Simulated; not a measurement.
All numbers below come from DFT PBE, scalar-relativistic, plane waves, PAW. Settings: cutoff 420 eV, Γ-centred meshes spaced at most about 0.3 Å⁻¹, and about 0.25 Å⁻¹ or finer for metals (2π included), Gaussian smearing. No spin polarisation in the final relaxations.

Temperature and zero-point effects are left out. All come from trial cells, and lower structures may exist.

Question: These unrelaxed guesses for SnGe₃Te₄ are each relaxed within their symmetry. Order them by the energy at which they end, lowest first.
A.

Space group R3m:H (No. 160). a = 8.385 Å, b = 8.385 Å, c = 11.046 Å, α = 90.00°, β = 90.00°, γ = 120.00°
```
atom  site  symmetry       x       y       z
  Sn    3a        3m  0.3333  0.6667  0.1589
  Ge    9b        .m  0.5000  0.5000  0.4922
  Te    9b        .m  0.5000  0.5000  0.0288
  Te    3a        3m  0.3333  0.6667  0.6954
```

B.

Space group I4/mmm (No. 139). a = 6.075 Å, b = 6.075 Å, c = 12.150 Å, α = 90.00°, β = 90.00°, γ = 90.00°
| atom | site | symmetry | x | y | z |
| --- | --- | --- | --- | --- | --- |
| Sn | 2b | 4/mmm | 0.5000 | 0.5000 | 0.0000 |
| Ge | 4d | -4m2 | 0.5000 | 0.0000 | 0.2500 |
| Ge | 2a | 4/mmm | 0.0000 | 0.0000 | 0.0000 |
| Te | 4c | mmm. | 0.5000 | 0.0000 | 0.0000 |
| Te | 4e | 4mm | 0.5000 | 0.5000 | 0.2500 |

Answer: A (ends in R3m, 0 meV/atom), B (ends in I4/mmm, 16 meV/atom).

These runs have no spin–orbit coupling, which can matter for Te. Cells relaxed within their symmetry can be saddle points. Some types were kept out of the candidates beforehand, so the set may lack a known form.

Timing: of two of the runs behind this (PBE cell relaxation; inputs of 8 atoms), the shorter took 56 s of wall time and the longer 1.7 min, on one thread of Intel Xeon 6975P-C (Granite Rapids). Launch command: `dft run input.yaml --threads 1 --pin off --max-ram 2560MiB --backend cpu --events-out ev --progress --plain --runs-dir out`. The hosts were shared with other jobs. The program was a development build.
